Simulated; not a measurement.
# SrPt2: reading a single point

```
Pt Sr
1.0
     0.00000    3.98616    3.98616
     3.98616    0.00000    3.98616
     3.98616    3.98616    0.00000
Pt Sr
4 2
Cartesian
  3.9862 3.9862 3.9862
  3.9862 1.9931 1.9931
  1.9931 1.9931 3.9862
  1.9931 3.9862 1.9931
  0.9965 0.9965 0.9965
  6.9758 6.9758 6.9758
```

Single point with PBE, no spin polarisation. Cutoff 420 eV, PAW datasets, 7×7×7 Γ-centred k mesh, fermi-dirac filling (width 0.1 eV).

(1) Describe some of the short contacts.

(2) How is the charge shared?

(3) What does the stress say?

(4) What is the formation energy?

(5) Are the atoms at rest?

(6) Metal or insulator?

Origin: a known structure type with other elements, at an estimated volume, so it need not be a known compound.

Answers

(1) Pt–Pt at 2.82 Å: least valence density 0.36 e/Å³ and ELF 0.31 there. Pt–Sr at 3.31 Å: least valence density 0.12 e/Å³ and ELF 0.08 there. Sr–Sr at 3.45 Å: least valence density 0.05 e/Å³ and ELF 0.02 there. These are pseudo-fields; inside the PAW spheres they differ from the all-electron ones.

(2) Bader charges in e: Sr +1.34, Pt -0.67. In the mean Sr gives up most and Pt takes most.

(3) The pressure is -3.8 GPa (compression positive), so with the atoms held at these fractions the cell would first shrink.

(4) -0.84 eV an atom against the elements' usual phases (free molecules for gases, crystals otherwise, with no correction for O₂ or N₂), so it is bound against them; other compounds may still compete. Relaxing would lower it.

(5) The forces vanish by the symmetry of the sites.

(6) It is a metal, with about 4.1 states/eV a cell as the mean within 0.25 eV of the Fermi level, mostly Pt d (63 %) and Sr s (15 %).

Time and hardware: the run behind this (6 atoms in its input) took 38 s (wall time) on one thread (processor not recorded). The program was a development build.
